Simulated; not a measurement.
# C: a single-point run

The task is a single-point run on C. The structure is shown as the input types it.

Method: density functional or hybrid calculation with the settings of its input, plane waves (as first typed).

3 further runs of the same task are left out: 1 for a known fault of the program, 2 that didn't finish.

## 1. The structure to begin with

Symmetry: P6_3/mmc, No. 194, hexagonal system. Conventional cell: a = 2.503 Å, b = 2.503 Å, c = 4.169 Å, α = 90.00°, β = 90.00°, γ = 120.00°. C (site symmetry 3m) is surrounded by 4 C at 1.54 to 1.56 Å.

Structure file:

```
CELL_PARAMETERS angstrom
2.50320 0.00000 0.00000
-1.25160 2.16783 0.00000
0.00000 0.00000 4.16887
ATOMIC_POSITIONS crystal
C 0.33333 0.66667 0.00023
C 0.66667 0.33333 0.50023
C 0.33333 0.66667 0.37477
C 0.66667 0.33333 0.87477
```

## 2. The calculation

Contents of input.yaml:

```yaml
crystal:
  lattice:
    - [2.503195371, 0.0, 0.0]
    - [-1.2515976855, 2.1678307819, 0.0]
    - [0.0, 0.0, 4.1688692747]
  atoms:
    - { symbol: C, position: [0.3333333333, 0.6666666667, 0.0002313176] }
    - { symbol: C, position: [0.6666666667, 0.3333333333, 0.5002313176] }
    - { symbol: C, position: [0.3333333333, 0.6666666667, 0.3747686824] }
    - { symbol: C, position: [0.6666666667, 0.3333333333, 0.8747686824] }
kpoints:
  mp_grid: { grid: [9, 9, 4] }
hamiltonian:
  xc: pbe
scf:
  occupations: { method: fixed }
  n_extra_bands: 5
  max_iter: 95
output:
  forces: true
  stress: true
  eigenvalues: true
basis:
  ecutrho_ratio: 2
```

Launch:

```
$ dft run input.yaml --threads 4 --pin off --max-ram 3686MiB --backend cpu --events-out ev --progress --plain --runs-dir out
```

What happens when this is run?

This run ends as converged, with warnings (cutoff below recommended). Its log warns: «basis.ecutrho_ratio = 2 (ecutrho = 840 eV) is below the records' recommended 1680 eV»

The suspect setting: basis.ecutrho_ratio is 2. The density grid can't hold the products of the orbitals.

The test: delete basis.ecutrho_ratio (the default then holds).

Timing: of two timed runs behind this (inputs of 4 atoms), the shorter took 0.33 s of wall time and the longer 0.42 s, on 4 threads (processor not recorded). Of these: PBE single point, 0.33 s. The program was a development build.
